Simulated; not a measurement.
The calculation used an electronic-structure code, DFT PBE, scalar-relativistic, plane waves, PAW. All cells share a 420 eV cutoff and Γ-centred k meshes spaced at most about 0.3 Å⁻¹ (about 0.25 or finer for metals, 2π included). No spin polarisation.

Each guess is relaxed in cell and atoms at zero pressure, on a coarse mesh first where it starts far from rest and then on a converged one. The steps can't lower the symmetry of the start, but it can rise. Energies are static (0 K, no zero-point motion).

Two unrelaxed guesses for Sn2As:

A.

```xyz
3
Lattice="0.0000 3.6989 3.6989 3.6989 0.0000 3.6989 3.6989 3.6989 0.0000" Properties=species:S:1:pos:R:3 pbc="T T T"
Sn    1.8495    1.8495    1.8495
Sn    5.5484    5.5484    5.5484
As    0.0000    0.0000    0.0000
```

B.

```xyz
3
Lattice="3.3939 0.0000 0.0000 -1.6970 2.9392 0.0000 0.0000 0.0000 8.1118" Properties=species:S:1:pos:R:3 pbc="T T T"
Sn    0.0000    1.9595    5.5453
Sn    1.6970    0.9797    2.5665
As    0.0000    0.0000    0.0000
```

Task: Which guess leads to the lower structure, and by how much?

Result: B ends lower, by 190 meV/atom. A: Fm-3m at 33.7 Å³/atom → Fm-3m (anti-fluorite type) at 29.0 Å³/atom; B: P-3m1 at 27.0 Å³/atom → P-3m1 (anti-cadmium iodide type) at 26.7 Å³/atom. Counting As atoms around Sn (those within 1.25 times the shortest such distance or 1.15 times the sum of covalent radii, 1.27 where that leaves under three; the shortest distance is added where it exceeds 1.18 times the sum of covalent radii), the end of A has Sn 4 from 3.0 Å and the end of B has Sn 3. End of A. Conventional cell: a = 7.032 Å. Sn has 4 As at 3.04 Å and 6 Sn at 3.52 Å; As has 8 Sn at 3.04 Å. End of B. Conventional cell: a = 4.076 Å, c = 5.566 Å. Sn is surrounded by 3 As at 2.89 Å and 3 Sn at 3.23 Å; around As lie 6 Sn at 2.89 Å.

Cells without such a test can be saddle points. Shaken at random and relaxed again, the end of B came back. In P-3m1, Fm-3m an odd number of electrons in the primitive cell allows no gap without spin; a larger cell or a magnetic state could open one.
